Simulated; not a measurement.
## Structure search for Bi3F

Computed with DFT PBE, scalar-relativistic, plane waves, PAW. Settings: cutoff 420 eV, Γ-centred meshes spaced at most about 0.3 Å⁻¹, and about 0.25 Å⁻¹ or finer for metals (2π included), Gaussian smearing. No spin polarisation.

The zero of energy is the elements' standard structures at the same level (F₂ as a molecule); no fitted shifts are applied.

These are static total energies at zero pressure. Only the structures computed here compete, so a lower one can exist. Spin–orbit coupling, which can matter for Bi, is left out.

Invented guesses were relaxed alike, and ends that match in structure were merged. ΔE counts from the first row. Coordination counts Bi atoms around F (those within 1.25 times the shortest such distance or 1.15 times the sum of covalent radii; a plus sign parts nearer from farther groups; the shortest distance is added where it is long for a bond). The ends were matched against large subsets of the Crystallography Open Database and the Materials Project, so a missing match doesn't prove that a structure is unreported.

| # | reached from | type and space group | atoms | Å³/atom | coordination | ΔE (meV/atom) | gap on mesh (eV) | in databases |
| --- | --- | --- | --- | --- | --- | --- | --- | --- |
| 1 | HgPb3 type (P4/mmm) | P4/mmm (No. 123) | 4 | 25.8 | F 8+2 from 3.1 Å | 0 | 0.00 | no match |
| 2 | TiAl3 (D0_22) type (I4/mmm) | I4/mmm (No. 139) | 4 | 26.3 | F 12 from 3.3 Å | 16 | 0.00 | no match |
| 3 | anti-BiF3 (D0_3) type (Fm-3m) | BiF3 (D0_3), Fm-3m (No. 225) | 4 | 26.5 | F 8+6 from 3.3 Å | 38 | 0.00 | no match |
| 4 | Li3N type (P6/mmm) | P6/mmm (No. 191) | 4 | 29.8 | F 2 | 104 | 0.00 | no match |
| 5 | random cell | Im-3m (No. 229) | 4 | 30.4 | F 6 from 3.1 Å | 217 | 0.00 | no match |

The lowest: Space group P4/mmm (No. 123), tetragonal, a = 3.759 Å, c = 7.296 Å. Bi on a site of symmetry 4mm is surrounded by 4 F at 3.09 Å, 1 Bi at 3.17 Å and 4 Bi at 3.36 Å; around Bi on a site of symmetry 4/mmm lie 8 Bi at 3.36 Å, 2 F at 3.65 Å and 4 Bi at 3.76 Å; around F lie 8 Bi at 3.09 Å, 2 Bi at 3.65 Å and 4 F at 3.76 Å (long contacts). Its energy over the elements is −0.45 eV/atom. It lies below the elements, which doesn't yet make it stable against other compounds or structures. An observed structure of this formula, if there is one, may be missing.

```xyz
4
Lattice="3.7587 0.0000 0.0000 0.0000 3.7587 0.0000 0.0000 0.0000 7.2960" Properties=species:S:1:pos:R:3 pbc="T T T"
Bi    1.8794    1.8794    1.5849
Bi    1.8794    1.8794    5.7110
Bi    0.0000    0.0000    3.6480
F     0.0000    0.0000    0.0000
```

The second: Space group I4/mmm (No. 139), tetragonal, a = 4.812 Å, c = 9.082 Å. Bi on a site of symmetry 4/mmm is surrounded by 8 Bi at 3.31 Å and 4 F at 3.40 Å; Bi on a site of symmetry -4m2 is surrounded by 4 F at 3.31 Å and 8 Bi at 3.31–3.40 Å; F is surrounded by 12 Bi at 3.31–3.40 Å (long contacts). Counting Bi atoms around F, the first has F 8+2 from 3.1 Å and the second has F 12 from 3.3 Å. Cells relaxed within their symmetry can be saddle points.

Space group I4/mmm (No. 139). a = 4.812 Å, b = 4.812 Å, c = 9.082 Å, α = 90.00°, β = 90.00°, γ = 90.00°
```tsv
atom	site	symmetry	x	y	z
Bi	2b	4/mmm	0.5000	0.5000	0.0000
Bi	4d	-4m2	0.5000	0.0000	0.2500
F	2a	4/mmm	0.0000	0.0000	0.0000
```

Some types were kept out of the candidates beforehand, so the set may lack a known form.
